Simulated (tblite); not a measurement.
# GFN2-xTB (tblite) on Cd2SeS: a test of settings

Aim: start from a run with usual settings and see what each changed setting does to the results.

Program: tblite 0.8.0. Level of theory: GFN2-xTB (tblite), atoms fixed, no spin polarisation. These are calculated values, not measurements.

### Step 1. The starting structure

It takes space group P4/mmm (No. 123, tetragonal). The conventional cell has a = 3.944 Å, b = 3.944 Å, c = 5.568 Å, α = 90.00°, β = 90.00°, γ = 90.00°. S (site symmetry 4/mmm) has 6 Cd at 2.78 to 2.79 Å as nearest neighbours. Around Cd (site symmetry 4/mmm) lie 2 S at 2.78 Å and 4 Se at 2.79 Å. Around Se (site symmetry 4/mmm) lie 6 Cd at 2.78 to 2.79 Å. Cd (site symmetry 4/mmm) is surrounded by 2 Se at 2.78 Å and 4 S at 2.79 Å.

As a file:

```
CELL_PARAMETERS angstrom
3.94390 0.00000 0.00000
0.00000 3.94390 0.00000
0.00000 0.00000 5.56775
ATOMIC_POSITIONS crystal
S 0.00000 0.00000 0.00000
Cd 0.00000 0.00000 0.50000
Se 0.50000 0.50000 0.50000
Cd 0.50000 0.50000 0.00000
```

The structure type (ordered alloy on rocksalt lattice) is imposed and need not be the compound's stable one.

### Step 2. The reference run

File run.py:

```python
import json
from ase import Atoms
from ase.build import make_supercell
from ase.units import Bohr, GPa, Hartree
from tblite.interface import Calculator

atoms = Atoms(['S', 'Cd', 'Se', 'Cd'],
              cell=[[3.94390159, 0.0, 0.0], [0.0, 3.94390159, 0.0], [0.0, 0.0, 5.56774559]],
              scaled_positions=[[0.0, 0.0, 0.0], [0.0, 0.0, 0.5], [0.5, 0.5, 0.5], [0.5, 0.5, 0.0]],
              pbc=True)
cluster = make_supercell(atoms, [[3, 0, 0], [0, 3, 0], [0, 0, 2]])
calc = Calculator('GFN2-xTB', cluster.numbers, cluster.positions / Bohr, lattice=cluster.cell[:] / Bohr, periodic=cluster.pbc)
calc.set('temperature', 0.02 / Hartree)
calc.set('max-iter', 150)
res = calc.singlepoint()
levels = res.get('orbital-energies') * Hartree
nv = round(res.get('orbital-occupations').sum() / 2)
cells = len(cluster) // len(atoms)
out = {'energy_per_cell': res.get('energy') * Hartree / cells, 'homo': levels[nv - 1], 'lumo': levels[nv],
       'stress': (-res.get('virial') * Hartree / cluster.get_volume() / GPa).tolist(), 'charges': res.get('charges')[:len(atoms)].tolist(), 'electrons': 2 * nv / cells}
json.dump(out, open('results.json', 'w'))
for key, value in out.items():
    print(key, value)
```

The run is started by

```bash
python run.py
```

The program printed:

```text
------------------------------------------------------------
  cycle        total energy    energy error   density error
------------------------------------------------------------
      1     -129.3331992744  -1.2959198E+02   4.5674944E-01
      2     -140.3195980426  -1.0986399E+01   2.0276074E-01
      3     -140.6187356451  -2.9913760E-01   1.0241304E-01
      4     -140.6388132638  -2.0077619E-02   3.3333867E-02
      5     -140.6429281407  -4.1148769E-03   3.5301021E-02
      6     -140.6585058200  -1.5577679E-02   1.2275635E-02
      7     -140.6431414570   1.5364363E-02   1.3459090E-02
      8     -140.6566940743  -1.3552617E-02   6.7765205E-03
      9     -140.6582478506  -1.5537763E-03   3.8998587E-03
     10     -140.6591764467  -9.2859615E-04   1.6394442E-03
     11     -140.6592888904  -1.1244367E-04   7.4255006E-04
     12     -140.6592924203  -3.5298729E-06   5.4727577E-04
     13     -140.6592985147  -6.0944527E-06   3.7085842E-04
     14     -140.6593046621  -6.1473336E-06   2.3820869E-04
     15     -140.6593069818  -2.3197395E-06   1.0645379E-04
     16     -140.6593072381  -2.5631726E-07   8.2233424E-05
     17     -140.6593074610  -2.2287577E-07   2.2375400E-05
     18     -140.6593074683  -7.3198123E-09   1.1816736E-05
------------------------------------------------------------

 total:                                   4.490 sec
energy_per_cell -212.64081741336992
homo -10.322793787458117
lumo -10.322793691652146
stress [[4.071817549000558, -6.178776539801852e-08, 3.448671622917138e-07], [-6.178776526441971e-08, 4.071817549000268, 3.4486717370233135e-07], [3.448671623611918e-07, 3.4486717367996423e-07, 3.09386928780734]]
charges [-0.4175493470663209, 0.3387601540857902, -0.28161351625365016, 0.360449663199056]
electrons 16.0
```

Run time: 5 s. Hardware: 1 thread of Arm Neoverse V2, shared host; peak memory 0.12 GiB.

No gap; pressure 3.7 GPa. The 72 atoms of the cluster fold only a few k-points onto the zone centre, so gap and energy may not be converged in the cluster's size.

### Step 3. Change: mixer-damping = 0.7

run.py, as its differences from that of step 2:

```diff
@@ -14,2 +14,3 @@
 calc.set('max-iter', 150)
+calc.set('mixer-damping', 0.7)
 res = calc.singlepoint()
```

The run is started by

```bash
python run.py
```

The program printed:

```text
------------------------------------------------------------
  cycle        total energy    energy error   density error
------------------------------------------------------------
      1     -129.3331992744  -1.2959198E+02   4.5674944E-01
      2     -127.5711526878   1.7620466E+00   5.9376986E-01
      3     -140.6314919478  -1.3060339E+01   1.0471771E-01
      4     -140.2235864504   4.0790550E-01   8.4013520E-02
      5     -140.4178548762  -1.9426843E-01   7.3536039E-02
      6     -140.6490278120  -2.3117294E-01   3.5532520E-02
      7     -140.6279644776   2.1063334E-02   3.4817468E-02
      8     -140.6432919137  -1.5327436E-02   3.1346832E-02
      9     -140.6502656281  -6.9737145E-03   1.5501234E-02
     10     -140.6550162879  -4.7506598E-03   7.8473199E-03
     11     -140.6588815942  -3.8653063E-03   2.8581285E-03
     12     -140.6592022633  -3.2066913E-04   1.6451013E-03
     13     -140.6592120205  -9.7571796E-06   1.3931493E-03
     14     -140.6592713964  -5.9375834E-05   9.2212423E-04
     15     -140.6593014049  -3.0008503E-05   4.6936142E-04
     16     -140.6593046571  -3.2522333E-06   2.9356750E-04
     17     -140.6593065159  -1.8588165E-06   1.5488967E-04
     18     -140.6593070579  -5.4200382E-07   9.7049776E-05
     19     -140.6593073133  -2.5537139E-07   6.2176457E-05
     20     -140.6593074214  -1.0815003E-07   4.0471868E-05
     21     -140.6593074530  -3.1589849E-08   3.1008323E-05
     22     -140.6593074463   6.7246617E-09   3.2017186E-05
     23     -140.6593074635  -1.7163046E-08   2.0498069E-05
     24     -140.6593074703  -6.8592385E-09   1.3087739E-05
------------------------------------------------------------

 total:                                   4.734 sec
energy_per_cell -212.6408174163946
homo -10.322807682782708
lumo -10.322807649236216
stress [[4.071795377128012, -6.20179998500362e-08, 3.449583160251991e-07], [-6.20179997361483e-08, 4.07179537712787, 3.4495831445504824e-07], [3.4495831593427503e-07, 3.4495831450856627e-07, 3.0938914868390737]]
charges [-0.4175664395091771, 0.33875842754627006, -0.2816115298954477, 0.3604605846575527]
electrons 16.0
```

Run time: 5.2 s. Hardware: 1 thread of Arm Neoverse V2, shared host; peak memory 0.12 GiB.

Neither run has a gap; the energy moves by 0.0 meV/atom.

### Step 4. Change: method = IPEA1-xTB

run.py, as its differences from that of step 3:

```diff
@@ -11,6 +11,5 @@
 cluster = make_supercell(atoms, [[3, 0, 0], [0, 3, 0], [0, 0, 2]])
-calc = Calculator('GFN2-xTB', cluster.numbers, cluster.positions / Bohr, lattice=cluster.cell[:] / Bohr, periodic=cluster.pbc)
+calc = Calculator('IPEA1-xTB', cluster.numbers, cluster.positions / Bohr, lattice=cluster.cell[:] / Bohr, periodic=cluster.pbc)
 calc.set('temperature', 0.02 / Hartree)
 calc.set('max-iter', 150)
-calc.set('mixer-damping', 0.7)
 res = calc.singlepoint()
```

The run is started by

```bash
python run.py
```

The program printed:

```text
------------------------------------------------------------
  cycle        total energy    energy error   density error
------------------------------------------------------------
      1     -157.5871759405  -1.5705577E+02   8.8577566E-01
      2     -160.9382261447  -3.3510502E+00   3.2826372E-01
      3     -161.0158100872  -7.7583943E-02   2.3836551E-01
      4     -161.0060334893   9.7765979E-03   1.1386577E-01
      5     -161.1379537499  -1.3192026E-01   2.1413835E-02
      6     -161.0846908028   5.3262947E-02   7.0910009E-02
      7     -161.1008775031  -1.6186700E-02   6.4009350E-02
      8     -161.1409999707  -4.0122468E-02   1.4615495E-02
      9     -161.1435265382  -2.5265675E-03   1.2046585E-02
     10     -161.1449211213  -1.3945832E-03   7.3186364E-03
     11     -161.1456367205  -7.1559921E-04   3.5924329E-03
     12     -161.1458319090  -1.9518846E-04   1.4149575E-03
     13     -161.1458557975  -2.3888463E-05   3.0452161E-04
     14     -161.1458568834  -1.0859741E-06   6.6242220E-05
     15     -161.1458569391  -5.5681824E-08   2.9741836E-05
     16     -161.1458569501  -1.1008893E-08   8.3963681E-06
------------------------------------------------------------

 total:                                   1.814 sec
energy_per_cell -243.6112288720961
homo -13.666861988049918
lumo -13.647446369902985
stress [[-9.541629599810793, -6.810356456287303e-15, 1.6527632486378263e-14], [-6.795308749252488e-15, -9.541629599810753, 4.342856318290244e-15], [1.653021399503577e-14, 4.391035499143705e-15, -12.404310724222043]]
charges [-0.399231323779849, 0.2730518999724365, -0.19123017915648174, 0.3174096029632716]
electrons 16.0
```

Run time: 2.3 s. Hardware: 1 thread of Arm Neoverse V2, shared host; peak memory 0.12 GiB.

Totals of another method or basis aren't compared here.

### Step 5. Change: temperature = 0.3

run.py, as its differences from that of step 4:

```diff
@@ -11,4 +11,4 @@
 cluster = make_supercell(atoms, [[3, 0, 0], [0, 3, 0], [0, 0, 2]])
-calc = Calculator('IPEA1-xTB', cluster.numbers, cluster.positions / Bohr, lattice=cluster.cell[:] / Bohr, periodic=cluster.pbc)
-calc.set('temperature', 0.02 / Hartree)
+calc = Calculator('GFN2-xTB', cluster.numbers, cluster.positions / Bohr, lattice=cluster.cell[:] / Bohr, periodic=cluster.pbc)
+calc.set('temperature', 0.3 / Hartree)
 calc.set('max-iter', 150)
```

The run is started by

```bash
python run.py
```

The program printed:

```text
------------------------------------------------------------
  cycle        total energy    energy error   density error
------------------------------------------------------------
      1     -129.3499569671  -1.2960874E+02   4.5648143E-01
      2     -140.4354738844  -1.1085517E+01   2.1348302E-01
      3     -140.6854066197  -2.4993274E-01   1.0027176E-01
      4     -140.6187673755   6.6639244E-02   6.0073063E-02
      5     -140.7417236100  -1.2295623E-01   3.2953805E-02
      6     -140.7486990550  -6.9754450E-03   1.6728706E-02
      7     -140.7491252696  -4.2621462E-04   9.8621053E-03
      8     -140.7539240880  -4.7988184E-03   2.2437780E-03
      9     -140.7540010847  -7.6996685E-05   2.0667893E-03
     10     -140.7540985691  -9.7484423E-05   1.6393315E-03
     11     -140.7542605337  -1.6196466E-04   1.1251221E-04
     12     -140.7542608021  -2.6836540E-07   6.0259368E-05
     13     -140.7542608904  -8.8300510E-08   3.7884149E-05
     14     -140.7542609633  -7.2889293E-08   2.0800702E-05
     15     -140.7542609825  -1.9220124E-08   1.2957673E-05
------------------------------------------------------------

 total:                                   4.410 sec
energy_per_cell -212.7843627871989
homo -10.31312152529191
lumo -10.31312152473122
stress [[4.52243437338069, -5.788952960436654e-08, 3.687497073962651e-07], [-5.7889529546781906e-08, 4.522434373380652, 3.687497058261727e-07], [3.687497073859186e-07, 3.687497057574768e-07, 3.4313890708680646]]
charges [-0.4173573299696805, 0.336843932753493, -0.27867351704195636, 0.35919431569689353]
electrons 16.0
```

It took 4.9 s on 1 thread of Arm Neoverse V2, shared host; peak memory 0.12 GiB.

Neither run has a gap; the energy moves by -35.9 meV/atom. At a high electronic temperature the free energy holds a large −TS term.

### Step 6. Change: temperature = 2.0

run.py, as its differences from that of step 5:

```diff
@@ -12,3 +12,3 @@
 calc = Calculator('GFN2-xTB', cluster.numbers, cluster.positions / Bohr, lattice=cluster.cell[:] / Bohr, periodic=cluster.pbc)
-calc.set('temperature', 0.3 / Hartree)
+calc.set('temperature', 2.0 / Hartree)
 calc.set('max-iter', 150)
```

The run is started by

```bash
python run.py
```

The program printed:

```text
------------------------------------------------------------
  cycle        total energy    energy error   density error
------------------------------------------------------------
      1     -135.2007828152  -1.3545956E+02   3.8502601E-01
      2     -145.3290761135  -1.0128293E+01   1.9500194E-01
      3     -145.5854736192  -2.5639751E-01   7.5435326E-02
      4     -145.6263749500  -4.0901331E-02   2.4252946E-02
      5     -145.6386297659  -1.2254816E-02   1.2516762E-02
      6     -145.6383791583   2.5060763E-04   1.1215761E-02
      7     -145.6399808014  -1.6016432E-03   4.9545528E-03
      8     -145.6412797223  -1.2989209E-03   1.8675186E-03
      9     -145.6414847196  -2.0499730E-04   8.7151311E-04
     10     -145.6415004191  -1.5699527E-05   6.8573804E-04
     11     -145.6415088459  -8.4267412E-06   5.5039779E-04
     12     -145.6415202840  -1.1438086E-05   1.5585697E-04
     13     -145.6415210591  -7.7511265E-07   7.5050611E-05
     14     -145.6415212347  -1.7561734E-07   2.7425837E-05
     15     -145.6415212712  -3.6488558E-08   6.6715154E-06
------------------------------------------------------------

 total:                                   4.389 sec
energy_per_cell -220.17264758257815
homo -9.602386906756282
lumo -9.41406016116014
stress [[19.786437744244072, 9.436306931210973e-07, 3.921440887877179e-06], [9.436306935353726e-07, 19.786437744244186, 3.921440876541093e-06], [3.9214408878235515e-06, 3.921440876573256e-06, 17.985413535894892]]
charges [-0.44574426260805233, 0.2678754603605148, -0.143754587618548, 0.3216350488735819]
electrons 16.0
```

It took 4.9 s on 1 thread of Arm Neoverse V2, shared host; peak memory 0.12 GiB.

Against the reference run the gap moves by +0.19 eV and the energy by -1883.0 meV/atom. At a high electronic temperature the free energy holds a large −TS term.

### Step 7. Change: cluster = 1x1x1

run.py, as its differences from that of step 6:

```diff
@@ -10,5 +10,5 @@
               pbc=True)
-cluster = make_supercell(atoms, [[3, 0, 0], [0, 3, 0], [0, 0, 2]])
+cluster = make_supercell(atoms, [[1, 0, 0], [0, 1, 0], [0, 0, 1]])
 calc = Calculator('GFN2-xTB', cluster.numbers, cluster.positions / Bohr, lattice=cluster.cell[:] / Bohr, periodic=cluster.pbc)
-calc.set('temperature', 2.0 / Hartree)
+calc.set('temperature', 0.02 / Hartree)
 calc.set('max-iter', 150)
```

The run is started by

```bash
python run.py
```

The program printed:

```text
------------------------------------------------------------
  cycle        total energy    energy error   density error
------------------------------------------------------------
      1     -6.059212571708  -6.0735892E+00   7.3272770E-01
      2     -7.065189845195  -1.0059773E+00   7.9237196E-01
      3     -7.167418519935  -1.0222867E-01   4.3067446E-01
      4     -6.594732256434   5.7268626E-01   5.0138756E-01
      5     -6.314460351673   2.8027190E-01   1.3144429E+00
      6     -6.731826150130  -4.1736580E-01   1.2237409E+00
      7     -6.700547733863   3.1278416E-02   1.2539554E+00
      8     -6.896142350613  -1.9559462E-01   1.0940634E+00
      9     -6.800520413951   9.5621937E-02   1.1056633E+00
     10     -6.695398515177   1.0512190E-01   1.1092174E+00
     11     -6.977100113998  -2.8170160E-01   9.5360114E-01
     12     -7.128297294874  -1.5119718E-01   6.1229550E-01
     13     -7.149128498149  -2.0831203E-02   4.4812141E-01
     14     -7.261495103351  -1.1236661E-01   4.9261649E-01
     15     -7.293067528790  -3.1572425E-02   4.6909073E-01
     16     -7.276201833150   1.6865696E-02   4.5912334E-01
     17     -7.312803793646  -3.6601960E-02   4.0571727E-01
     18     -7.358959840466  -4.6156047E-02   3.8570324E-01
     19     -7.355874595489   3.0852450E-03   3.8392901E-01
     20     -7.326932664412   2.8941931E-02   3.6538398E-01
     21     -7.311293567545   1.5639097E-02   3.6149485E-01
     22     -7.316555337937  -5.2617704E-03   3.5216078E-01
     23     -7.281191757634   3.5363580E-02   3.1405434E-01
     24     -7.345869638438  -6.4677881E-02   1.2477933E-01
     25     -7.333627041966   1.2242596E-02   1.8827635E-01
     26     -7.360094600973  -2.6467559E-02   1.3335643E-01
     27     -7.358178712849   1.9158881E-03   1.2167892E-01
[... 16 lines of this table left out ...]
     44     -7.366574508573  -2.8593626E-05   7.5627826E-03
     45     -7.366592005660  -1.7497087E-05   5.7165205E-03
     46     -7.366617451851  -2.5446191E-05   1.7658217E-03
     47     -7.366623581133  -6.1292818E-06   7.4069351E-04
     48     -7.366625159242  -1.5781093E-06   4.1511898E-04
     49     -7.366625666105  -5.0686269E-07   3.4507626E-04
     50     -7.366625688510  -2.2405087E-08   2.5708026E-04
     51     -7.366625713223  -2.4713627E-08   1.2599528E-04
     52     -7.366625729202  -1.5978558E-08   8.5594345E-05
     53     -7.366625712288   1.6914055E-08   1.3659362E-04
     54     -7.366625729975  -1.7687051E-08   3.8987688E-05
     55     -7.366625730764  -7.8964568E-10   3.7230120E-05
     56     -7.366625730814  -4.9607429E-11   1.8267096E-05
------------------------------------------------------------

 total:                                   0.305 sec
energy_per_cell -200.4560964582183
homo -9.41506451938572
lumo -9.318570876738946
stress [[52.20970923028325, 1.691565926819469e-06, 7.197743921379535e-06], [1.6915659241917857e-06, 52.20970922805595, 7.2359946039020594e-06], [7.197743921604778e-06, 7.235994604678076e-06, 2.9624877146749338]]
charges [-0.5222212676374511, 0.39451074499940253, -0.2796613205318424, 0.40737184317170033]
electrons 16.0
```

Wall time 0.8 s (1 thread of Arm Neoverse V2, shared host); peak memory 0.093 GiB.

Against the reference run the gap moves by +0.10 eV and the energy by +3046.2 meV/atom. One cell at the zone centre alone can't describe the crystal.

### Step 8. What moved

| change | ends | gap (eV) | energy (meV/atom) | pressure (GPa) | time |
| --- | --- | --- | --- | --- | --- |
| none | converged | 0.00 | 0 | 3.7 | 5 s |
| mixer-damping = 0.7 | converged | 0.00 | 0.0 | 0.0 | 5.2 s |
| method = IPEA1-xTB | converged | +0.02 | – | -14.2 | 2.3 s |
| temperature = 0.3 | converged | 0.00 | -35.9 | +0.4 | 4.9 s |
| temperature = 2.0 | converged | +0.19 | -1883.0 | +15.4 | 4.9 s |
| cluster = 1x1x1 | converged | +0.10 | +3046.2 | +32.0 | 0.8 s |

The first row holds values, the others changes from it. Keys are the program's: temperature in eV (tblite) or K (CP2K), cutoffs in Ry, CUTOFP in Å. Among the numerical settings, cluster = 1x1x1 moves the energy most (+3046.2 meV/atom). The changed runs test settings; they are no properties of the crystal.
